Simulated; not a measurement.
The guess for SiGe2 was proposed by analogy with related compounds (P-3m1, No. 164). Its size is a guess.

```cif
data_structure
_symmetry_space_group_name_H-M 'P-3m1'
_symmetry_Int_Tables_number 164
_cell_length_a 3.9400
_cell_length_b 3.9400
_cell_length_c 9.6500
_cell_angle_alpha 90.000
_cell_angle_beta 90.000
_cell_angle_gamma 120.000
_cell_volume 129.73
loop_
_atom_site_label
_atom_site_type_symbol
_atom_site_symmetry_multiplicity
_atom_site_Wyckoff_symbol
_atom_site_fract_x
_atom_site_fract_y
_atom_site_fract_z
_atom_site_occupancy
Si1 Si 2 d 0.66667 0.33333 0.45830 1
Ge1 Ge 2 c 0.00000 0.00000 0.12500 1
Ge2 Ge 2 d 0.66667 0.33333 0.20830 1
```

Theory: DFT PBE, scalar-relativistic, plane waves, PAW. Cutoff 420 eV, Gaussian smearing, Γ-centred meshes. Cell and atoms relax first on a coarse mesh, the cell is then made exact in the group found at 0.06 to 0.08 Å, and last on a converged mesh; the steps can't lower the symmetry of their start. No spin polarisation.

A guess keeps its type if space group and coordination stay and the shape of the cell changes little (axis ratios within about 15 %, angles within 6°); the volume may change.

Problem. Will the relaxed cell still be of the starting type?

Solution. It keeps its type. The symmetry stays P-3m1 (No. 164). The volume per atom grows by 4.5 %, from 21.6 to 22.6 Å³. The shortest distance goes from 2.41 Å (Si–Ge, Ge–Ge and Si–Si) to 2.42 Å (Si–Si). The ratio c/a of the conventional cell changes by a factor of 1.00. Counting neighbours within 15 % of an atom's shortest distance, the start has Ge 4, Si 4 and the end Ge 4, Si 4.

The zero of energy is the elements' standard structures at the same level; no fitted shifts are applied.

Problem. At what energy does it end?

Solution. +0.017 eV/atom. The formation energy is too near zero to say whether this cell lies below the elements.

The last run used a 12×12×4 mesh (in the run's order of axes) for its 6-atom cell and Gaussian smearing of 0.01 eV. Symmetry constrained the relaxation, so the result can be a saddle point.

Run times: of two of the runs behind this (PBE cell relaxation; inputs of 6 atoms), the shorter took 37 s of wall time and the longer 2.9 min, on one thread of Intel Xeon at 2.5 GHz (Skylake/Cascade Lake). Launch command: `dft run input.yaml --threads 1 --pin off --max-ram 2560MiB --backend cpu --events-out ev --progress --plain --runs-dir out`. The hosts were shared, and the program was a development build.
